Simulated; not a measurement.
input.yaml

```yaml
crystal:
  lattice:
    - [1.786773258, -5.2109855522, 0.0]
    - [1.786773258, 5.2109855522, 0.0]
    - [0.0, 0.0, 4.107417061]
  atoms:
    - { symbol: As, position: [0.1119198591, 0.8880801409, 0.9443940612] }
    - { symbol: As, position: [0.6119198591, 0.3880801409, 0.5556059388] }
    - { symbol: As, position: [0.8880801409, 0.1119198591, 0.0556059388] }
    - { symbol: As, position: [0.3880801409, 0.6119198591, 0.4443940612] }
hamiltonian:
  xc: pbesol
  pseudopotentials:
    kind: paw
    paw:
      As: "pseudopotentials/As.paw"
basis:
  ecutwfc: 420
  fft_grid_basis: typed
kpoints:
  mp_grid: { grid: [10, 10, 8], shift: [0, 0, 0] }
magnetization:
  spin_polarized: false
scf:
  occupations: { method: fermi_dirac, width: 0.1 }
  lower_state_search: "off"
output:
  stress: true
```

Terminal output

```
Warning: the record states the generating functional pbe (its physics header spells it `PBE`), which answers neither for hamiltonian.xc's functional nor for the pbesol family's — results may be inconsistent (PPs are generated against a specific XC)
Engine: dft, x86_64-unknown-linux-gnu
Pseudopotentials: kind: paw
Pseudopotential: As, paw, valence charge 15, recommended cutoff 420 eV (normal) 
Functional definition: PBEsol
  exchange = pbesol_x
  correlation = pbesol_c
Crystal: 4 atoms, lattice volume = 76.487 Å³
Basis set: ecut = 420 eV, 1497 PW (Γ)
Bands: 35, of which v1, the nominal top of the filled ones, is band 30 counted from 1 (29 counted from 0)
Symmetry: 8 space group operations
Space group: Cmce (ITA 64), of the structure as read, at distance tolerance 4.2e-5 Å
k-points: 155 of 800
Non-local potential: As, projectors of the file, l = 0: 2, l = 1: 2, l = 2: 3, l = 3: 1
PAW form: soft (Blöchl's): semilocal exchange-correlation on the pseudo side does not see the compensation charge
PAW frozen core: As, regenerated for the run's functional, and the local potential with it (the file was generated under x = pbe(κ = 0.804, μ = 0.2195149727645171), c = pbe(β = 0.06672455060314922))
PAW one-centre angular grid: As, 590 points (default); XC on 64 Gauss nodes
Initial density: superposition of atomic densities (neutral atoms: chi_scale 0, normalization atom), corrected by the library's trained network
Initial wavefunctions: pseudopotential atomic-orbital guess
Functional: x = pbesol(κ = 0.804, μ = 0.12345679012345678), c = pbesol(β = 0.046)
SCF iter   1: F=—  HF=-19251.573786 eV  |F-HF|=—  |Δ(HF+E_count)|=         —  Δρ=2.67e-3  dr2=6.63e-3  ethr=1.77e-3  ⟨swp⟩=5.9  Hψ=20711  notcnv=0
SCF iter   2: F=—  HF=-19251.571159 eV  |F-HF|=—  |Δ(HF+E_count)|=   2.63e-3  Δρ=1.65e-3  dr2=3.15e-3  ethr=1.11e-5  ⟨swp⟩=2.0  Hψ=11296  notcnv=0
SCF iter   3: F=—  HF=-19251.570670 eV  |F-HF|=—  |Δ(HF+E_count)|=   4.89e-4  Δρ=4.96e-4  dr2=4.73e-4  ethr=5.24e-6  ⟨swp⟩=2.0  Hψ=6372  notcnv=0
SCF iter   4: F=—  HF=-19251.570570 eV  |F-HF|=—  |Δ(HF+E_count)|=   1.01e-4  Δρ=2.08e-4  dr2=4.61e-5  ethr=7.88e-7  ⟨swp⟩=3.0  Hψ=10385  notcnv=0
SCF iter   5: F=—  HF=-19251.570562 eV  |F-HF|=—  |Δ(HF+E_count)|=   7.92e-6  Δρ=4.28e-5  dr2=3.23e-6  ethr=7.69e-8  ⟨swp⟩=3.0  Hψ=10125  notcnv=0
SCF iter   6: F=—  HF=-19251.570561 eV  |F-HF|=—  |Δ(HF+E_count)|=   3.66e-7  Δρ=1.85e-5  dr2=3.66e-7  ethr=5.39e-9  ⟨swp⟩=2.0  Hψ=10077  notcnv=0
SCF iter   7: F=-19251.570561 eV  HF=-19251.570561 eV  |F-HF|=1.20e-8  |Δ(HF+E_count)|=   1.69e-7  Δρ=4.58e-6  dr2=2.67e-8  ethr=1.67e-10  ⟨swp⟩=4.2  Hψ=20190  notcnv=0
SCF 1 converged in 7 iterations: F = -19251.570561 eV  dr2 = 2.67e-8
SCF converged after 7 iterations
Free energy (F): -19251.570561 eV
Harris-Foulkes:  -19251.570561 eV  (|F-HF|=1.20e-8)
Internal energy: -19251.555346 eV  (E = F + TS)
E sigma→0 (E₀):  -19251.562954 eV
Entropy (-TS):   -0.015215 eV (-3.804 meV/atom)
Fermi energy:    12.341404 eV
--- Per-component energies (eV) ---
  E_band       = -839.101873
  E_kinetic    = 419.364500
  E_local      = -6368.357433  (includes V_loc(G=0)·N_el)
  E_nonlocal   = -2672.689703
  E_hartree    = 3588.909329
  E_xc         = -319.003377
  E_vxc        = -322.357461  (∫ρ·V_xc dr)
  E_paw        = -7170.382257  (= ΣΔE_a)
  E_vpaw       = 927.126597  (= ΣTr[D̂ρ^β])
  E_aug_tail   = 0.000031  (compensation charges beyond the density's cutoff)
  E_ewald      = -6733.262152
  E_core_change = 3.865715  (= ΣΔE_core)
  E_smearing   = -0.015215  (= −TS)
  E_closure    = 0.000000  (closes the sum)
  Σ components = -19251.570561   (vs F -19251.570561, Δ=0.00e0)
--- Stress (GPa, compression-positive) ---
       13.115852       0.000000       0.000000
        0.000000      12.602484       0.000000
        0.000000       0.000000      11.367258
  P = ⅓ Tr σ = 12.3619 GPa (123.619 kbar)
```

Timing: the PBEsol equation of state behind this (4 atoms in its input) took 16 s (wall time) on 2 threads (processor not recorded). The program was a development build.
